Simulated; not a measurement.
## YbTl$_{3}$: reading a single point

```yaml
crystal:
  lattice:
    - [4.75535, 0.05990, -4.79754]
    - [0.05120, 4.70226, -0.00869]
    - [4.66185, 0.04251, 4.70404]
  atoms:
    - { symbol: Tl, position: [0.24762, 0.48763, 0.73983] }
    - { symbol: Tl, position: [0.75269, 0.49543, 0.24445] }
    - { symbol: Tl, position: [0.99142, 0.99736, 0.50643] }
    - { symbol: Tl, position: [0.50176, 0.00358, 0.99657] }
    - { symbol: Tl, position: [0.25185, 0.48995, 0.24893] }
    - { symbol: Tl, position: [0.75476, 0.50916, 0.74938] }
    - { symbol: Yb, position: [0.99994, 0.97701, 0.99718] }
    - { symbol: Yb, position: [0.51239, 0.99748, 0.50946] }
```

Level: r2SCAN, no spin polarisation; 500 eV; 3×4×3 (shifted by 0, 0.5, 0.5 steps) mesh; fermi-dirac occupations (width 0.1 eV); the program, fixed geometry.

**Contacts.** Tl–Yb at 3.19 Å: least valence density 0.14 e/Å³ and ELF 0.10 there. Tl–Tl at 3.24 Å: least valence density 0.17 e/Å³ and ELF 0.23 there. Both are smooth PAW fields, read partly inside the augmentation spheres.
**Formation energy.** -0.26 eV an atom against the elements' usual phases (free molecules for gases, crystals otherwise, with no correction for O₂ or N₂), so it is bound against them; other compounds may still compete. Relaxing would lower it.
**Stress.** The pressure is 1.6 GPa (compression positive), so with the atoms held at these fractions the cell would first expand. The principal stresses 0.8, 1.5, 2.5 GPa differ, so its shape would change too.
**At the Fermi level.** It is a metal, with about 6 states/eV a cell as the mean within 0.25 eV of the Fermi level, mostly Tl p (42 %), Yb f (25 %) and Yb d (23 %).
**Forces.** The largest is on Yb8: 0.38 eV/Å, components (-0.38, -0.02, 0.00). It makes 131° with the line to a nearest neighbour, Tl6 at 3.19 Å.

Origin: a strained cell with displaced atoms, so it need not be a known compound. Caveats: no spin polarisation, so a magnetic state may lie lower; the k mesh is coarse if the cell is a metal; f levels without a U or exact exchange are poorly placed.

Time and hardware: the run behind this (8 atoms in its input) took 2.3 min (wall time) on one thread (processor not recorded). The program was a development build.
